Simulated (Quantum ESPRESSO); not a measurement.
# MgO(001), stepped through the number of layers, part 6 of 11

Wanted: a table for MgO(001) against the number of layers, and what can be fitted to it.

Quantum ESPRESSO 7.5; plane-wave DFT, PBE, GBRV ultrasoft pseudopotentials.

So far. Step 8 (Electrostatic potential, 3 layers): The slope in the vacuum is 0.100 eV/Å for an applied 0.10 V/Å, as it should be. Step 11 (Potential by pp.x, 3 layers): The slope in the vacuum is 0.100 eV/Å for an applied 0.10 V/Å, as it should be.

## 13. Relaxation with pw.x, 4 layers

System of this step: MgO(001), 4 layers. The cell holds 8 atoms: 4 Mg and 4 O. Cell: a = 3.007 Å, b = 3.007 Å, c = 22.353 Å, α = 90.0°, β = 90.0°, γ = 90.0°. It derives from MgO. Vacuum lies along c.

Contents of m1.relax.in:

```
&control
  prefix = 'm1.relax'
  outdir = './out'
  pseudo_dir = './pseudo'
  nstep = 90
  forc_conv_thr = 6e-05
  calculation = 'relax'
  etot_conv_thr = 1e-07
/
&system
  ibrav = 0
  nat = 8
  ntyp = 2
  ecutwfc = 40
  ecutrho = 200
  occupations = 'fixed'
/
&electrons
  conv_thr = 1e-10
  mixing_beta = 0.4
  electron_maxstep = 120
/
&ions
/
ATOMIC_SPECIES
  Mg  24.3050  mg_pbe_v1.4.uspp.F.UPF
  O   15.9990  o_pbe_v1.2.uspp.F.UPF
CELL_PARAMETERS angstrom
  3.00734847000000 0.00000000000000 0.00000000000000
  0.00000000000000 3.00734847000000 0.00000000000000
  0.00000000000000 0.00000000000000 22.35328865696949
ATOMIC_POSITIONS crystal
  Mg  0.000000000000 0.000000000000 0.357302367128
  O   0.500000000000 0.500000000000 0.357302367128
  Mg  0.500000000000 0.500000000000 0.452434122376
  O   0.000000000000 0.000000000000 0.452434122376
  Mg  0.000000000000 0.000000000000 0.547565877624
  O   0.500000000000 0.500000000000 0.547565877624
  Mg  0.500000000000 0.500000000000 0.642697632872
  O   0.000000000000 0.000000000000 0.642697632872
K_POINTS automatic
  6 6 1 0 0 0
```

On the command line:

```console
> OMP_NUM_THREADS=1 mpirun -n 8 pw.x -nk 2 -in m1.relax.in > m1.relax.out
```

What it wrote:

```text
[banner, memory and clock lines left out]
Program PWSCF v.7.5 starts
[...]
Message from routine setup:
[...]
number of electrons       =        64.00
     number of Kohn-Sham states=           32
     kinetic-energy cutoff     =      40.0000  Ry
     charge density cutoff     =     200.0000  Ry
[...]
number of k points=    10
[...]
Dense  grid:    65171 G-vectors     FFT dimensions: (  30,  30, 192)
[...]
negative rho (up, down):  6.030E-04 0.000E+00
     Starting wfcs are   36 randomized atomic wfcs
[...]
negative rho (up, down):  4.023E-04 0.000E+00
[...]
estimated scf accuracy    <       1.87452441 Ry
[...]
negative rho (up, down):  3.217E-04 0.000E+00
[...]
estimated scf accuracy    <       0.15290559 Ry
[...]
negative rho (up, down):  3.211E-04 0.000E+00
[...]
estimated scf accuracy    <       0.03702161 Ry
[...]
negative rho (up, down):  3.017E-04 0.000E+00
[...]
estimated scf accuracy    <       0.00966440 Ry
[...]
negative rho (up, down):  2.791E-04 0.000E+00
[...]
estimated scf accuracy    <       0.00027011 Ry
[...]
negative rho (up, down):  2.625E-04 0.000E+00
[...]
estimated scf accuracy    <       0.00030030 Ry
[...]
negative rho (up, down):  2.553E-04 0.000E+00
[...]
estimated scf accuracy    <       0.00000323 Ry
[...]
negative rho (up, down):  2.521E-04 0.000E+00
[...]
estimated scf accuracy    <       0.00000170 Ry
[...]
negative rho (up, down):  2.507E-04 0.000E+00
[...]
estimated scf accuracy    <       0.00000011 Ry
[...]
negative rho (up, down):  2.500E-04 0.000E+00
[...]
estimated scf accuracy    <       0.00000009 Ry
[...]
negative rho (up, down):  2.497E-04 0.000E+00
[...]
estimated scf accuracy    <          7.2E-09 Ry
[...]
negative rho (up, down):  2.495E-04 0.000E+00
[...]
estimated scf accuracy    <          5.8E-10 Ry
[...]
negative rho (up, down):  2.492E-04 0.000E+00
[...]
highest occupied level (ev):    -0.1614
!    total energy              =    -631.41883893 Ry
     estimated scf accuracy    <          2.2E-11 Ry
[...]
one-electron contribution =   -4787.88883917 Ry
     hartree contribution      =    2394.28859981 Ry
     xc contribution           =     -97.63429790 Ry
     ewald contribution        =    1859.81569833 Ry
     convergence has been achieved in  13 iterations
     negative rho (up, down):  2.492E-04 0.000E+00
[...]
Total force =     0.034053     Total SCF correction =     0.000015
[...]
negative rho (up, down):  2.660E-04 0.000E+00
[...]
negative rho (up, down):  2.574E-04 0.000E+00
[...]
estimated scf accuracy    <       0.00018272 Ry
[...]
negative rho (up, down):  2.545E-04 0.000E+00
[...]
estimated scf accuracy    <       0.00001088 Ry
[...]
negative rho (up, down):  2.533E-04 0.000E+00
[...]
estimated scf accuracy    <       0.00000140 Ry
[...]
negative rho (up, down):  2.530E-04 0.000E+00
[...]
estimated scf accuracy    <       0.00000026 Ry
[...]
negative rho (up, down):  2.527E-04 0.000E+00
[...]
estimated scf accuracy    <       0.00000002 Ry
[...]
negative rho (up, down):  2.526E-04 0.000E+00
[...]
estimated scf accuracy    <          3.9E-09 Ry
[...]
negative rho (up, down):  2.525E-04 0.000E+00
[...]
estimated scf accuracy    <          3.8E-10 Ry
[...]
negative rho (up, down):  2.525E-04 0.000E+00
[...]
highest occupied level (ev):    -0.2586
!    total energy              =    -631.41977733 Ry
     estimated scf accuracy    <          6.0E-11 Ry
[...]
one-electron contribution =   -4790.18764286 Ry
     hartree contribution      =    2395.24363662 Ry
     xc contribution           =     -97.63599225 Ry
     ewald contribution        =    1861.16022116 Ry
     convergence has been achieved in   8 iterations
     negative rho (up, down):  2.525E-04 0.000E+00
[...]
Total force =     0.021262     Total SCF correction =     0.000039
[...]
negative rho (up, down):  2.708E-04 0.000E+00
[...]
negative rho (up, down):  2.617E-04 0.000E+00
[...]
estimated scf accuracy    <       0.00019477 Ry
[...]
negative rho (up, down):  2.588E-04 0.000E+00
[...]
estimated scf accuracy    <       0.00001178 Ry
[...]
negative rho (up, down):  2.576E-04 0.000E+00
[...]
estimated scf accuracy    <       0.00000161 Ry
[...]
negative rho (up, down):  2.573E-04 0.000E+00
[...]
estimated scf accuracy    <       0.00000029 Ry
[...]
negative rho (up, down):  2.571E-04 0.000E+00
[...]
estimated scf accuracy    <       0.00000003 Ry
[...]
negative rho (up, down):  2.570E-04 0.000E+00
[...]
estimated scf accuracy    <          4.3E-09 Ry
[...]
negative rho (up, down):  2.570E-04 0.000E+00
[...]
estimated scf accuracy    <          3.5E-10 Ry
[...]
negative rho (up, down):  2.569E-04 0.000E+00
[...]
highest occupied level (ev):    -0.3509
!    total energy              =    -631.42031928 Ry
     estimated scf accuracy    <          4.4E-11 Ry
[...]
one-electron contribution =   -4792.32139160 Ry
     hartree contribution      =    2396.10757513 Ry
     xc contribution           =     -97.63735921 Ry
     ewald contribution        =    1862.43085639 Ry
     convergence has been achieved in   8 iterations
     negative rho (up, down):  2.569E-04 0.000E+00
[...]
Total force =     0.008291     Total SCF correction =     0.000041
[...]
negative rho (up, down):  2.644E-04 0.000E+00
[...]
negative rho (up, down):  2.611E-04 0.000E+00
[...]
estimated scf accuracy    <       0.00006291 Ry
[...]
negative rho (up, down):  2.601E-04 0.000E+00
[...]
estimated scf accuracy    <       0.00000334 Ry
[...]
negative rho (up, down):  2.598E-04 0.000E+00
[...]
estimated scf accuracy    <       0.00000048 Ry
[...]
negative rho (up, down):  2.598E-04 0.000E+00
[...]
estimated scf accuracy    <       0.00000007 Ry
[...]
negative rho (up, down):  2.597E-04 0.000E+00
[...]
estimated scf accuracy    <          7.7E-09 Ry
[...]
negative rho (up, down):  2.597E-04 0.000E+00
[...]
estimated scf accuracy    <          1.2E-09 Ry
[...]
negative rho (up, down):  2.597E-04 0.000E+00
[...]
estimated scf accuracy    <          1.1E-10 Ry
[...]
negative rho (up, down):  2.597E-04 0.000E+00
[...]
highest occupied level (ev):    -0.3980
!    total energy              =    -631.42041860 Ry
     estimated scf accuracy    <          4.9E-12 Ry
[...]
one-electron contribution =   -4793.07223445 Ry
[...]
negative rho (up, down):  2.600E-04 0.000E+00
[...]
estimated scf accuracy    <          3.9E-10 Ry
[...]
negative rho (up, down):  2.600E-04 0.000E+00
[...]
estimated scf accuracy    <          2.5E-11 Ry
[...]
negative rho (up, down):  2.599E-04 0.000E+00
[...]
highest occupied level (ev):    -0.3937
!    total energy              =    -631.42043008 Ry
     estimated scf accuracy    <          4.0E-12 Ry
[...]
one-electron contribution =   -4791.29150140 Ry
     hartree contribution      =    2395.49640927 Ry
     xc contribution           =     -97.63673303 Ry
     ewald contribution        =    1862.01139509 Ry
     convergence has been achieved in   6 iterations
     negative rho (up, down):  2.599E-04 0.000E+00
[...]
Total force =     0.000787     Total SCF correction =     0.000008
[...]
negative rho (up, down):  2.604E-04 0.000E+00
[...]
negative rho (up, down):  2.602E-04 0.000E+00
[...]
estimated scf accuracy    <       0.00000060 Ry
[...]
negative rho (up, down):  2.602E-04 0.000E+00
[...]
estimated scf accuracy    <       0.00000005 Ry
[...]
negative rho (up, down):  2.602E-04 0.000E+00
[...]
estimated scf accuracy    <       0.00000002 Ry
[...]
negative rho (up, down):  2.601E-04 0.000E+00
[...]
estimated scf accuracy    <          1.7E-09 Ry
[...]
negative rho (up, down):  2.601E-04 0.000E+00
[...]
estimated scf accuracy    <          1.8E-10 Ry
[...]
negative rho (up, down):  2.601E-04 0.000E+00
[...]
highest occupied level (ev):    -0.3923
!    total energy              =    -631.42043138 Ry
     estimated scf accuracy    <          4.8E-12 Ry
[...]
one-electron contribution =   -4790.16735070 Ry
     hartree contribution      =    2394.93733894 Ry
     xc contribution           =     -97.63609733 Ry
     ewald contribution        =    1861.44567771 Ry
     convergence has been achieved in   6 iterations
     negative rho (up, down):  2.601E-04 0.000E+00
[...]
Total force =     0.000937     Total SCF correction =     0.000009
[...]
negative rho (up, down):  2.607E-04 0.000E+00
[...]
negative rho (up, down):  2.605E-04 0.000E+00
[...]
estimated scf accuracy    <       0.00000127 Ry
[...]
negative rho (up, down):  2.604E-04 0.000E+00
[...]
estimated scf accuracy    <       0.00000009 Ry
[...]
negative rho (up, down):  2.604E-04 0.000E+00
[...]
estimated scf accuracy    <       0.00000002 Ry
[...]
negative rho (up, down):  2.604E-04 0.000E+00
[...]
estimated scf accuracy    <          3.0E-09 Ry
[...]
negative rho (up, down):  2.604E-04 0.000E+00
[...]
estimated scf accuracy    <          3.5E-10 Ry
[...]
negative rho (up, down):  2.603E-04 0.000E+00
[...]
estimated scf accuracy    <          3.9E-11 Ry
[...]
negative rho (up, down):  2.603E-04 0.000E+00
[...]
highest occupied level (ev):    -0.3919
!    total energy              =    -631.42043278 Ry
     estimated scf accuracy    <          1.9E-12 Ry
[...]
one-electron contribution =   -4788.89397002 Ry
     hartree contribution      =    2394.30134925 Ry
     xc contribution           =     -97.63536716 Ry
     ewald contribution        =    1860.80755516 Ry
     convergence has been achieved in   7 iterations
     negative rho (up, down):  2.603E-04 0.000E+00
[...]
Total force =     0.000963     Total SCF correction =     0.000007
[...]
negative rho (up, down):  2.613E-04 0.000E+00
[...]
negative rho (up, down):  2.609E-04 0.000E+00
[...]
estimated scf accuracy    <       0.00000384 Ry
[...]
negative rho (up, down):  2.609E-04 0.000E+00
[...]
estimated scf accuracy    <       0.00000024 Ry
[...]
negative rho (up, down):  2.609E-04 0.000E+00
[...]
estimated scf accuracy    <       0.00000006 Ry
[...]
negative rho (up, down):  2.608E-04 0.000E+00
[...]
estimated scf accuracy    <          8.3E-09 Ry
[...]
negative rho (up, down):  2.608E-04 0.000E+00
[...]
estimated scf accuracy    <          9.6E-10 Ry
[...]
negative rho (up, down):  2.608E-04 0.000E+00
[...]
estimated scf accuracy    <          1.2E-10 Ry
[...]
negative rho (up, down):  2.608E-04 0.000E+00
[...]
highest occupied level (ev):    -0.3922
!    total energy              =    -631.42043456 Ry
     estimated scf accuracy    <          5.8E-12 Ry
[...]
one-electron contribution =   -4786.95497348 Ry
     hartree contribution      =    2393.33016098 Ry
     xc contribution           =     -97.63423571 Ry
     ewald contribution        =    1859.83861364 Ry
     convergence has been achieved in   7 iterations
     negative rho (up, down):  2.608E-04 0.000E+00
[...]
Total force =     0.000768     Total SCF correction =     0.000014
[...]
negative rho (up, down):  2.616E-04 0.000E+00
[...]
negative rho (up, down):  2.614E-04 0.000E+00
[...]
estimated scf accuracy    <       0.00000419 Ry
[...]
negative rho (up, down):  2.613E-04 0.000E+00
[...]
estimated scf accuracy    <       0.00000023 Ry
[...]
negative rho (up, down):  2.613E-04 0.000E+00
[...]
estimated scf accuracy    <       0.00000005 Ry
[...]
negative rho (up, down):  2.613E-04 0.000E+00
[...]
estimated scf accuracy    <          7.9E-09 Ry
[...]
negative rho (up, down):  2.613E-04 0.000E+00
[...]
estimated scf accuracy    <          8.3E-10 Ry
[...]
negative rho (up, down):  2.613E-04 0.000E+00
[...]
estimated scf accuracy    <          9.6E-11 Ry
[...]
negative rho (up, down):  2.612E-04 0.000E+00
[...]
highest occupied level (ev):    -0.3936
!    total energy              =    -631.42043550 Ry
     estimated scf accuracy    <          5.6E-12 Ry
[...]
one-electron contribution =   -4785.16601525 Ry
     hartree contribution      =    2392.43127567 Ry
     xc contribution           =     -97.63316013 Ry
     ewald contribution        =    1858.94746420 Ry
     convergence has been achieved in   7 iterations
     negative rho (up, down):  2.612E-04 0.000E+00
[...]
Total force =     0.000363     Total SCF correction =     0.000014
[...]
negative rho (up, down):  2.613E-04 0.000E+00
[...]
negative rho (up, down):  2.613E-04 0.000E+00
[...]
estimated scf accuracy    <       0.00000007 Ry
[...]
negative rho (up, down):  2.613E-04 0.000E+00
[...]
estimated scf accuracy    <          3.2E-09 Ry
[...]
negative rho (up, down):  2.613E-04 0.000E+00
[...]
estimated scf accuracy    <          4.5E-10 Ry
[...]
negative rho (up, down):  2.613E-04 0.000E+00
[...]
estimated scf accuracy    <          8.7E-11 Ry
[...]
negative rho (up, down):  2.613E-04 0.000E+00
[...]
estimated scf accuracy    <          7.5E-12 Ry
[...]
negative rho (up, down):  2.613E-04 0.000E+00
[...]
highest occupied level (ev):    -0.3943
!    total energy              =    -631.42043564 Ry
     estimated scf accuracy    <          1.4E-12 Ry
[...]
one-electron contribution =   -4785.06395920 Ry
     hartree contribution      =    2392.37831401 Ry
     xc contribution           =     -97.63306940 Ry
     ewald contribution        =    1858.89827896 Ry
     convergence has been achieved in   6 iterations
     negative rho (up, down):  2.613E-04 0.000E+00
[...]
Total force =     0.000198     Total SCF correction =     0.000003
[...]
negative rho (up, down):  2.613E-04 0.000E+00
[...]
negative rho (up, down):  2.613E-04 0.000E+00
[...]
estimated scf accuracy    <       0.00000002 Ry
[...]
negative rho (up, down):  2.613E-04 0.000E+00
[...]
estimated scf accuracy    <          1.9E-09 Ry
[...]
negative rho (up, down):  2.613E-04 0.000E+00
[...]
estimated scf accuracy    <          3.0E-10 Ry
[...]
negative rho (up, down):  2.613E-04 0.000E+00
[...]
estimated scf accuracy    <          3.4E-11 Ry
[...]
negative rho (up, down):  2.613E-04 0.000E+00
[...]
estimated scf accuracy    <          2.9E-12 Ry
[...]
negative rho (up, down):  2.613E-04 0.000E+00
[...]
```

It took 69 s on 8 MPI ranks of Arm Neoverse V1, shared host; peak memory 0.68 GiB.

Step by step:

| step | energy less that of the first step (eV) | largest force (eV/Å) |
| --- | --- | --- |
| 1 | 0.0000 | 0.4492 |
| 2 | -0.0128 | 0.2809 |
| 3 | -0.0201 | 0.1038 |
| 4 | -0.0215 | 0.0386 |
| 5 | -0.0216 | 0.0235 |
| 6 | -0.0216 | 0.0108 |
| 7 | -0.0216 | 0.0094 |
| 8 | -0.0217 | 0.0124 |
| 9 | -0.0217 | 0.0118 |
| 10 | -0.0217 | 0.0098 |
| 11 | -0.0217 | 0.0060 |
| 12 | -0.0217 | 0.0030 |
| 13 | -0.0217 | 0.0018 |
| 14 | -0.0217 | 0.0011 |

The atoms that moved most (Å):

| atom | dx | dy | dz | length |
| --- | --- | --- | --- | --- |
| O2 | 0.000 | 0.000 | -0.030 | 0.030 |
| O8 | 0.000 | 0.000 | 0.030 | 0.030 |
| Mg7 | 0.000 | 0.000 | -0.019 | 0.019 |
| Mg1 | 0.000 | 0.000 | 0.019 | 0.019 |
| Mg5 | 0.000 | 0.000 | 0.008 | 0.008 |
| Mg3 | 0.000 | 0.000 | -0.008 | 0.008 |

Final coordinates:

```cif
data_structure
_symmetry_space_group_name_H-M 'P 1'
_symmetry_Int_Tables_number 1
_cell_length_a 3.0073
_cell_length_b 3.0073
_cell_length_c 22.3533
_cell_angle_alpha 90.000
_cell_angle_beta 90.000
_cell_angle_gamma 90.000
_cell_volume 202.17
loop_
_atom_site_label
_atom_site_type_symbol
_atom_site_fract_x
_atom_site_fract_y
_atom_site_fract_z
_atom_site_occupancy
Mg1 Mg 0.00000 0.00000 0.35814 1
O2 O 0.50000 0.50000 0.35594 1
Mg3 Mg 0.50000 0.50000 0.45209 1
O4 O 0.00000 0.00000 0.45253 1
Mg5 Mg 0.00000 0.00000 0.54791 1
O6 O 0.50000 0.50000 0.54747 1
Mg7 Mg 0.50000 0.50000 0.64186 1
O8 O 0.00000 0.00000 0.64406 1
```

The relaxation lowers the energy by 3 meV an atom.

This step gave:

- free energy: -8590.9127 eV
- valence top, on the run's zero: -0.3947 eV

## 14. Ground state, 4 layers

Contents of m1.f0.in:

```
&control
  prefix = 'm1.f0'
  outdir = './out'
  pseudo_dir = './pseudo'
  calculation = 'scf'
  tprnfor = .true.
  tefield = .true.
  dipfield = .true.
/
&system
  ibrav = 0
  nat = 8
  ntyp = 2
  ecutwfc = 40
  ecutrho = 200
  occupations = 'fixed'
  edir = 3
  emaxpos = 0.97
  eopreg = 0.04
  eamp = 0.0
  nbnd = 36
/
&electrons
  conv_thr = 1e-09
  mixing_beta = 0.4
  electron_maxstep = 120
  mixing_mode = 'plain'
/
ATOMIC_SPECIES
  Mg  24.3050  mg_pbe_v1.4.uspp.F.UPF
  O   15.9990  o_pbe_v1.2.uspp.F.UPF
CELL_PARAMETERS angstrom
  3.00734847000000 0.00000000000000 0.00000000000000
  0.00000000000000 3.00734847000000 0.00000000000000
  0.00000000000000 0.00000000000000 22.35328865696949
ATOMIC_POSITIONS crystal
  Mg  0.000000000000 0.000000000000 0.358144864100
  O   0.500000000000 0.500000000000 0.355941303600
  Mg  0.500000000000 0.500000000000 0.452087084100
  O   0.000000000000 0.000000000000 0.452531398900
  Mg  0.000000000000 0.000000000000 0.547912915900
  O   0.500000000000 0.500000000000 0.547468601100
  Mg  0.500000000000 0.500000000000 0.641855135900
  O   0.000000000000 0.000000000000 0.644058696400
K_POINTS automatic
  6 6 1 0 0 0
```

On the command line:

```console
> OMP_NUM_THREADS=1 mpirun -n 8 pw.x -nk 2 -in m1.f0.in > m1.f0.out
```

What it wrote:

```text
[banner, memory and clock lines left out]
Program PWSCF v.7.5 starts
[...]
number of electrons       =        64.00
     number of Kohn-Sham states=           36
     kinetic-energy cutoff     =      40.0000  Ry
     charge density cutoff     =     200.0000  Ry
[...]
number of k points=    20
[...]
Dense  grid:    65171 G-vectors     FFT dimensions: (  25,  25, 192)
[...]
negative rho (up, down):  6.228E-04 0.000E+00
[...]
Starting wfcs are   36 randomized atomic wfcs
[...]
negative rho (up, down):  4.213E-04 0.000E+00
[...]
estimated scf accuracy    <       1.81905156 Ry
[...]
negative rho (up, down):  3.223E-04 0.000E+00
[...]
estimated scf accuracy    <       0.15936193 Ry
[...]
negative rho (up, down):  3.243E-04 0.000E+00
[...]
estimated scf accuracy    <       0.03397137 Ry
[...]
negative rho (up, down):  3.017E-04 0.000E+00
[...]
estimated scf accuracy    <       0.00435306 Ry
[...]
negative rho (up, down):  2.868E-04 0.000E+00
[...]
estimated scf accuracy    <       0.00052178 Ry
[...]
negative rho (up, down):  2.738E-04 0.000E+00
[...]
estimated scf accuracy    <       0.00016775 Ry
[...]
negative rho (up, down):  2.682E-04 0.000E+00
[...]
estimated scf accuracy    <       0.00003181 Ry
[...]
negative rho (up, down):  2.653E-04 0.000E+00
[...]
estimated scf accuracy    <       0.00000706 Ry
[...]
negative rho (up, down):  2.639E-04 0.000E+00
[...]
estimated scf accuracy    <       0.00000017 Ry
[...]
negative rho (up, down):  2.631E-04 0.000E+00
[...]
estimated scf accuracy    <          7.5E-09 Ry
[...]
negative rho (up, down):  2.628E-04 0.000E+00
[...]
estimated scf accuracy    <          2.0E-09 Ry
[...]
negative rho (up, down):  2.626E-04 0.000E+00
[...]
Total length         40.5519 bohr
[...]
estimated scf accuracy    <          1.0E-09 Ry
[...]
negative rho (up, down):  2.624E-04 0.000E+00
[...]
Computed dipole along edir(3) :
        Dipole               -0.0000 Ry au,         -0.0000 Debye
        Dipole field         -0.0000 Ry au,
        Potential amp.        0.0000 Ry
        Total length         40.5519 bohr
[...]
highest occupied, lowest unoccupied level (ev):    -0.3948    3.1298
!    total energy              =    -631.42043591 Ry
     estimated scf accuracy    <          6.9E-12 Ry
[...]
one-electron contribution =   -4785.20096248 Ry
     hartree contribution      =    2392.44593080 Ry
     xc contribution           =     -97.63311539 Ry
     ewald contribution        =    1858.96771116 Ry
     electric field correction =       0.00000000 Ry
     convergence has been achieved in  13 iterations
     negative rho (up, down):  2.624E-04 0.000E+00
[...]
Total force =     0.000070     Total SCF correction =     0.000006
[...]
```

Run time: 18 s. Hardware: 8 MPI ranks; peak memory 0.7 GiB; 2.3 min of CPU time.

This step gave:

```
dipole along the normal              : 0 e·Å
valence top, on the run's zero       : -0.3948 eV
conduction bottom, on the run's zero : 3.130 eV
gap by band count                    : 3.525 eV
```

(Continued in part 7 of 11.)

[Logs are printed without paths, hosts, clocks, repeated set-up lines and the standing remarks that a program may print on its own settings, such as how far it seeks lower states.]

[Hosts, paths, dates, database ids (printed as entryN), source tags and the programs' standing remarks are cut or masked in the printed files.]

[Maps of the electrostatic potential energy from the unnamed code leave out the sawtooth potential of an applied field or a dipole correction, so their vacuum need not be flat; planar profiles and work functions include it.]
